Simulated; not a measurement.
Settings compared: YbB2H

The command:

```bash
dft run input.yaml --threads 1 --pin off --max-ram 2560MiB --backend cpu --events-out ev --progress --plain --runs-dir out
```

input.yaml:

```yaml
crystal:
  lattice:
    - [5.93228, 0.004685, -0.034924]
    - [0.002857, 3.651306, 0.004218]
    - [-1.450251, 0.003622, 4.065429]
  atoms:
    - { symbol: B, position: [0.553693, 0.755614, 0.725163] }
    - { symbol: B, position: [0.424357, 0.287349, 0.207615] }
    - { symbol: Yb, position: [0.185348, 0.719573, 0.316118] }
    - { symbol: Yb, position: [0.814582, 0.237711, 0.695393] }
    - { symbol: B, position: [0.086392, 0.753571, 0.801407] }
    - { symbol: B, position: [0.945796, 0.236241, 0.215247] }
    - { symbol: H, position: [0.58357, 0.741746, 0.973263] }
    - { symbol: H, position: [0.423594, 0.23656, 0.003473] }
kpoints:
  mp_grid: { grid: [3, 5, 5], shift: [0.0, 0.5, 0.0] }
magnetization:
  spin_polarized: true
scf:
  occupations: { method: gaussian, width: 0.2639 }
hamiltonian:
  pseudopotentials: { kind: paw }
  xc: r2scan
basis:
  ecutwfc: 500
output:
  forces: true
  stress: true
  eigenvalues: true
```

Origin of the cell: a cell with some sites substituted, so it need not be a known compound.

Output of this run (shortened):

```
band count auto-derived: 40 (N_el = 62.0; filled up to band 31; 39 by the electrons, moments and atoms)
Pseudopotentials: kind: paw
Pseudopotential: B, paw, valence charge 3, recommended cutoff 500 eV (meta_gga), B.paw
Pseudopotential: Yb, paw, valence charge 24, recommended cutoff 500 eV (meta_gga), Yb.paw
Pseudopotential: H, paw, valence charge 1, recommended cutoff 500 eV (meta_gga), H.paw
Functional definition: r2SCAN
  exchange = r2scan_x(k0 = k0, k1 = k1, a1 = a1)
  correlation = r2scan_c
Crystal: 8 atoms, lattice volume = 87.874 Å³
Basis set: ecut = 500 eV, 2245 PW (Γ), exchange–correlation on 180×108×128 points (64 copies of the dense FFT grid, shifted against one another)
Bands: 40, of which v1, the nominal top of the filled ones, is band 31 counted from 1 (30 counted from 0)
[… 11 lines left out …]
Initial density: superposition of atomic densities (chi_scale 0.1, normalization cell, long waves kept (reshape's long-wave potential 0.01 eV rms))
Functional: x = r2scan, c = r2scan; τ floored in thin density (d = 2e-4 eV/Å³)
SCF iter   1: F=—  HF=-28268.705685 eV  Δρ=3.11e-1  dr2=3.18e2  dr2_τ=6.15e-1  dr2_m=0.00e0  M=0.000 μB ∫|m|=0.000 μB
SCF iter   2: F=—  HF=-28321.057212 eV  Δρ=1.60e-1  dr2=7.26e1  dr2_τ=6.69e-1  dr2_m=0.00e0  M=0.000 μB ∫|m|=0.000 μB  defer=1
SCF iter   3: F=—  HF=-28272.960143 eV  Δρ=1.08e-1  dr2=3.37e1  dr2_τ=4.34e-2  dr2_m=0.00e0  M=0.000 μB ∫|m|=0.000 μB  defer=74
SCF iter   4: F=—  HF=-28258.585592 eV  Δρ=1.33e-1  dr2=6.30e1  dr2_τ=3.24e-2  dr2_m=0.00e0  M=0.000 μB ∫|m|=0.000 μB  defer=80
SCF iter   5: F=—  HF=-28262.793008 eV  Δρ=2.88e-1  dr2=2.98e2  dr2_τ=6.79e-2  dr2_m=0.00e0  M=0.000 μB ∫|m|=0.000 μB  defer=56  recentre
[… 32 lines left out …]
SCF iter  38: F=—  HF=-28256.852563 eV  Δρ=3.66e-4  dr2=4.90e-4  dr2_τ=5.21e-8  dr2_m=0.00e0  M=0.000 μB ∫|m|=0.000 μB  defer=48  recentre
SCF iter  39: F=—  HF=-28256.852540 eV  Δρ=1.86e-5  dr2=1.34e-6  dr2_τ=1.24e-8  dr2_m=0.00e0  M=0.000 μB ∫|m|=0.000 μB  defer=48
SCF iter  40: F=—  HF=-28256.852540 eV  Δρ=2.80e-5  dr2=2.94e-6  dr2_τ=4.27e-9  dr2_m=0.00e0  M=0.000 μB ∫|m|=0.000 μB  defer=48
SCF iter  41: F=—  HF=-28256.852540 eV  Δρ=2.18e-5  dr2=1.83e-6  dr2_τ=1.36e-9  dr2_m=0.00e0  M=0.000 μB ∫|m|=0.000 μB  defer=48
SCF iter  42: F=-28256.852540 eV  HF=-28256.852540 eV  Δρ=2.91e-6  dr2=4.23e-8  dr2_τ=1.20e-10  dr2_m=0.00e0  M=0.000 μB ∫|m|=0.000 μB
SCF 1 converged in 42 iterations: F = -28256.852540 eV  dr2 = 4.23e-8
SCF converged after 42 iterations
Magnetization: 0.0000 μB (31.0000 up, 31.0000 down)
Absolute magnetization: 0.0000 μB (∫|ρ↑−ρ↓|)
Spin contamination: 0.0000 ħ² per cell (⟨S²⟩ above its minimum at these occupations)
Per-site moments (μB) at R_I (Å): [(0.0, 0.422873), (0.0, 0.370942), (0.0, 0.865649), (0.0, 0.869956), (0.0, 0.865649), (0.0, 0.869956), (0.0, 0.422873), (0.0, 0.370942)]
Free energy (F): -28256.852540 eV
Harris-Foulkes:  -28256.852540 eV  (|F-HF|=3.25e-8)
Internal energy: -28256.694665 eV  (E = F + TS)
E sigma→0 (E₀):  -28256.773602 eV
Entropy (-TS):   -0.157875 eV (-19.734 meV/atom)
Fermi energy:    10.988906 eV
--- Per-component energies (eV) ---
  E_band       = 79.667571
  E_kinetic    = 976.597200
  E_local      = -12945.185051  (includes V_loc(G=0)·N_el)
  E_nonlocal   = 1077.367839
  E_hartree    = 5661.070241
  E_xc         = -481.616641
  E_vxc        = -672.921242  (∫ρ·V_xc dr)
  E_paw        = -15011.909274  (= ΣΔE_a)
  E_vpaw       = 282.446035  (= ΣTr[D̂ρ^β])
  E_aug_tail   = -0.001212  (compensation charges beyond the density's cutoff)
  E_vtau       = 39.211796  (kinetic-family band-sum trace: ∫τ·v_τ [+ j·A + Jᵃ·Aᵃ] dr)
  E_ewald      = -7534.642411
  E_core_change = 1.624644  (= ΣΔE_core)
  E_smearing   = -0.157875  (= −TS)
[… 6 lines left out …]
  atom   4  Yb    -1.163284     0.744302    -3.331769
  atom   5  B     -0.032529    -0.248954    -2.380368
  atom   6  B     -0.036509    -0.783592     2.778079
  atom   7  H     -0.954842    -0.418807     6.010849
  atom   8  H      5.635829    -3.355331   -13.706844
  max |Σ_I F_I| component: 5.41e-5 eV/Å
--- Stress (GPa, compression-positive) ---
       14.459318      -2.483081      -6.395744
       -2.483077      21.249147       5.043684
       -6.395746       5.043691      56.238792
  P = ⅓ Tr σ = 30.6491 GPa (306.491 kbar)
```

The same input was run again with these changes:

1. `scf.n_extra_bands` default → 32; `scf.eigensolver.kind` default → davidson
2. `scf.algorithm` default → density_mixing; `crystal.symmetry` default → { detect: false }
3. `scf.mixing.algorithm` default → msr1; `scf.mixing.beta` default → 0.05; `magnetization` { spin_polarized: true } → { spin_polarized: true } (starts: flip); typed moments: none
4. `basis.ecutrho_ratio` default → 9; `basis.xc_grid` default → 1

```
 run        end  SCF iterations  P (GPa)  max force component (eV/Å)  moment (μB)  ΔE(σ→0) (meV/atom)
base  converged              42    30.65                      13.946         0.00                   0
   1  converged              40    30.65                      13.946         0.00                0.00
   2  converged              42    30.65                      13.946         0.00                0.00
   3  converged              34    30.65                      13.946         0.00                0.00
   4  converged              42    30.65                      13.947         0.00                0.00
```

Energies are compared only where functional, datasets, charge and starting cell are the same.

Caveats of the base run: f shells without a U or exact exchange are poorly placed; no spin-orbit coupling, though heavy elements are present; spin is on but no moment was typed; the given cell is far from equilibrium, with atoms too close or a volume far off; the k mesh is coarse if the cell is a metal; wide smearing.

The base run took 4.2 min on 1 thread of Arm Neoverse V1, with other jobs on the host, peak memory 0.62 GiB, from the program's own first density.
